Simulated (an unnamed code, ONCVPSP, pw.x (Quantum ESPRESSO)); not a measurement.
# From atom to crystal: ONCV potential for tungsten

W, optimised norm-conserving Vanderbilt (ONCV), made with ONCVPSP 4.0.1.1 (patched build) (PBE, scalar-relativistic). Core [Kr] 4d10 4f14, reference 5s2 5p6 5d4 6s2. Waves: 5s+6s: rc 1.95 bohr, ncon 3, nbas 6, qcut 7 1/bohr, 2 projectors; 5p: rc 1.90 bohr, ncon 4, nbas 7, qcut 8.4 1/bohr, 1 projector; 5d: rc 2.35 bohr, ncon 5, nbas 10, qcut 6.6 1/bohr, 2 projectors, debl 1.6 Ha. Local part: polynomial inside 1.40 bohr (lpopt 5, dvloc0 1 Ha). Core correction: none.

Crystal test: bcc W in pw.x 7.5, no spin, 14³ k-points, Fermi–Dirac smearing 0.01 Ry, cutoffs 55/220 Ry. The reference is all-electron LAPW (unnamed code) with the same functional, mesh and smearing; V0 and B0 come from Birch–Murnaghan fits to the pressures at five volumes. Errors are pseudo minus all-electron; Δ is the rms difference of the E(V) curves that follow from these fits, minima aligned, over ±6 % about the mean V0. Mesh and smearing are coarse, so the numbers serve the comparison and aren't converged zero-temperature values; the lattice is a test structure that the element need not adopt.

| V (Å³/atom) | P all-electron (GPa) | P pseudo (GPa) |
| --- | --- | --- |
| 15.323 | 17.51 | 11.61 |
| 15.727 | 8.35 | 2.87 |
| 16.130 | 0.30 | -4.83 |
| 16.533 | -6.79 | -11.59 |
| 16.936 | -13.02 | -17.53 |

All-electron: a0 = 3.184 Å (V0 = 16.15 Å³/atom), B0 = 300.6 GPa.

Pseudopotential: mean pressure error (GPa): -5.17; a0 (Å): 3.166; a0 error (%): -0.57; B0 error (%): +2.5; Δ (meV/atom): 18.3. This is a poor potential for the solid.

Question: At the middle volume, how do free energy and pressure move when the wave cutoff is lowered (ecutrho kept at four times it)?

Answer:

```json
{"cutoff (Ry)": "25", "shift of F (meV/atom)": "+687.4", "shift of P (GPa)": "-23.89"}
{"cutoff (Ry)": "33", "shift of F (meV/atom)": "+155.7", "shift of P (GPa)": "-5.61"}
{"cutoff (Ry)": "44", "shift of F (meV/atom)": "+18.1", "shift of P (GPa)": "-1.12"}
```

The run at the middle volume (104 k-points, 8 iterations) took about 6.9 s on one core of a shared host (Intel(R) Xeon(R) 6975P-C, 192 threads, 378 GiB, load 69).
